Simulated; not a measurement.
All numbers below come from DFT PBE, scalar-relativistic, plane waves, PAW. All cells share a 420 eV cutoff and Γ-centred k meshes spaced at most about 0.3 Å⁻¹ (about 0.25 or finer for metals, 2π included). No spin polarisation.

Temperature and zero-point effects are left out.

Compare these two cells of H₃WCl₄, each relaxed at this level.

1.

```cif
data_structure
_symmetry_space_group_name_H-M 'R3:H'
_symmetry_Int_Tables_number 146
_cell_length_a 9.7868
_cell_length_b 9.7868
_cell_length_c 7.2713
_cell_angle_alpha 90.000
_cell_angle_beta 90.000
_cell_angle_gamma 120.000
_cell_volume 603.15
loop_
_atom_site_label
_atom_site_type_symbol
_atom_site_symmetry_multiplicity
_atom_site_Wyckoff_symbol
_atom_site_fract_x
_atom_site_fract_y
_atom_site_fract_z
_atom_site_occupancy
H1 H 9 b 0.53047 0.80793 0.47259 1
W1 W 3 a 0.00000 0.00000 0.78115 1
Cl1 Cl 3 a 0.00000 0.00000 0.08331 1
Cl2 Cl 9 b 0.15176 0.93751 0.57259 1
```

2.

```cif
data_structure
_symmetry_space_group_name_H-M 'I4/m'
_symmetry_Int_Tables_number 87
_cell_length_a 11.1192
_cell_length_b 11.1192
_cell_length_c 3.3915
_cell_angle_alpha 90.000
_cell_angle_beta 90.000
_cell_angle_gamma 90.000
_cell_volume 419.32
loop_
_atom_site_label
_atom_site_type_symbol
_atom_site_symmetry_multiplicity
_atom_site_Wyckoff_symbol
_atom_site_fract_x
_atom_site_fract_y
_atom_site_fract_z
_atom_site_occupancy
H1 H 4 d 0.00000 0.50000 0.25000 1
H2 H 2 b 0.00000 0.00000 0.50000 1
W1 W 2 a 0.00000 0.00000 0.00000 1
Cl1 Cl 8 h 0.30974 0.42274 0.50000 1
```

**Question.** Which form is favoured at zero pressure, and by what margin per atom?

**Answer.** Cell 1 is lower, by 117 meV/atom. Cell 1 has space group R3 (No. 146), 25.1 Å³/atom and no gap on its mesh; cell 2 has space group I4/m (No. 87), 26.2 Å³/atom and no gap. Counting Cl or H atoms around W (for each partner element, those within 1.25 times its shortest distance or 1.15 times the sum of covalent radii, where it is the nearest in units of that sum or under 1.3), cell 1 has W 7 and cell 2 has W 6. Both come from invented guesses.

Weakly bound directions are ill-defined at this level, which has no dispersion term (R3, I4/m), and this can change margins and order among such cells. These runs have no spin–orbit coupling, which can matter for W. In R3, I4/m an odd number of electrons in the primitive cell allows no gap without spin; a larger cell or a magnetic state could open one. With hydrogen, zero-point motion can shift such differences by 10 meV/atom or more. A magnetic state wasn't ruled out in cells without spin, among them R3, I4/m. Cells relaxed within their symmetry can be saddle points.
